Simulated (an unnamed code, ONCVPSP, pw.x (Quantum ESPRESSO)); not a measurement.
## What a changed setting does to a pw.x run (fcc W)

Potential: optimised norm-conserving Vanderbilt (ONCV), ONCVPSP 4.0.1.1 (patched build), PBE; core [Kr] 4d10 4f14, reference 5s2 5p6 5d4 6s2; waves: 5s+6s: rc 1.60 bohr, ncon 4, nbas 8, qcut 8.7 1/bohr, 2 projectors; 5p: rc 2.00 bohr, ncon 4, nbas 7, qcut 6.1 1/bohr, 2 projectors, debl 1.3 Ha; 5d: rc 1.80 bohr, ncon 4, nbas 8, qcut 5.1 1/bohr, 2 projectors, debl 2.4 Ha; local part: polynomial inside 1.35 bohr (lpopt 2, dvloc0 0 Ha); core correction: none. In the p channel the program set the typed energies aside and used -1.588, 0.250 Ha.

The reference run (k-mesh 14³, cutoffs 105/420 Ry, Fermi–Dirac 0.01 Ry, mixing_beta 0.4, conv_thr 1e-9, no spin) gives -2.34 GPa at 16.478 Å³/atom, where all-electron LAPW gives -0.06 GPa. This run, with its own iteration cap, changes ecutwfc (ecutrho with it) to 8, a wrong or extreme entry chosen on purpose.

```
&control
  calculation='scf', prefix='x', pseudo_dir='./', outdir='./tmp', tstress=.true., disk_io='none'
/
&system
  ibrav=0, nat=1, ntyp=1, ecutwfc=8, ecutrho=32, nbnd=15,
  occupations='smearing', smearing='fd', degauss=0.01
/
&electrons
  conv_thr=1e-09, mixing_beta=0.4, electron_maxstep=70
/
ATOMIC_SPECIES
W 1.0 W.UPF
CELL_PARAMETERS angstrom
  0.00000000 2.01972156 2.01972156
  2.01972156 0.00000000 2.01972156
  2.01972156 2.01972156 0.00000000
ATOMIC_POSITIONS crystal
W 0.0000 0.0000 0.0000
K_POINTS automatic
14 14 14 0 0 0
```

```bash
pw.x < W.scf.in > W.scf.out
```

Problem. How does the run end?

Solution. It converges in 8 iterations; the free energy moves by +117.58 eV/atom and the pressure by -1336.14 GPa. The result is not a property of the crystal.

```
Message from routine setup:
     using ibrav=0 with symmetry is DISCOURAGED, use correct ibrav instead
     lattice parameter (alat)  =       5.3977  a.u.
     unit-cell volume          =     111.1991 (a.u.)^3
     number of electrons       =        14.00
     number of Kohn-Sham states=           15
     kinetic-energy cutoff     =       8.0000  Ry
     charge density cutoff     =      32.0000  Ry
     scf convergence threshold =      1.0E-09
     Exchange-correlation= PBE
     number of k points=   104  Fermi-Dirac smearing, width (Ry)=  0.0100
     iteration #  1     ecut=     8.00 Ry     beta= 0.40
     total energy              =    -128.74863584 Ry
     estimated scf accuracy    <       2.46735162 Ry
     iteration #  2     ecut=     8.00 Ry     beta= 0.40
     total energy              =    -128.41909477 Ry
     estimated scf accuracy    <       0.62711382 Ry
     iteration #  3     ecut=     8.00 Ry     beta= 0.40
     total energy              =    -128.49526649 Ry
     estimated scf accuracy    <       0.01162542 Ry
     iteration #  4     ecut=     8.00 Ry     beta= 0.40
     total energy              =    -128.49539293 Ry
     estimated scf accuracy    <       0.00007027 Ry
     iteration #  5     ecut=     8.00 Ry     beta= 0.40
     total energy              =    -128.49539874 Ry
     estimated scf accuracy    <       0.00000739 Ry
     iteration #  6     ecut=     8.00 Ry     beta= 0.40
     total energy              =    -128.49539889 Ry
     estimated scf accuracy    <       0.00000001 Ry
     iteration #  7     ecut=     8.00 Ry     beta= 0.40
     total energy              =    -128.49539889 Ry
     estimated scf accuracy    <          4.4E-09 Ry
     iteration #  8     ecut=     8.00 Ry     beta= 0.40
     the Fermi energy is    25.0372 ev
!    total energy              =    -128.49539889 Ry
     estimated scf accuracy    <          1.5E-11 Ry
     smearing contrib. (-TS)   =      -0.00392089 Ry
     The total energy is F=E-TS. E is the sum of the following terms:
     one-electron contribution =      -6.45817109 Ry
     hartree contribution      =       9.59981161 Ry
     xc contribution           =     -13.90993915 Ry
     ewald contribution        =    -117.72317937 Ry
     convergence has been achieved in   8 iterations
          total   stress  (Ry/bohr**3)                   (kbar)     P=   -13384.82
     Message from routine punch:
     Nothing written, as per user request (disk_io='none')
```

The run took about 1.2 s on one core of a shared host (Neoverse-V1, 32 threads, 247 GiB, load 13).

The version of Quantum ESPRESSO was 7.5.
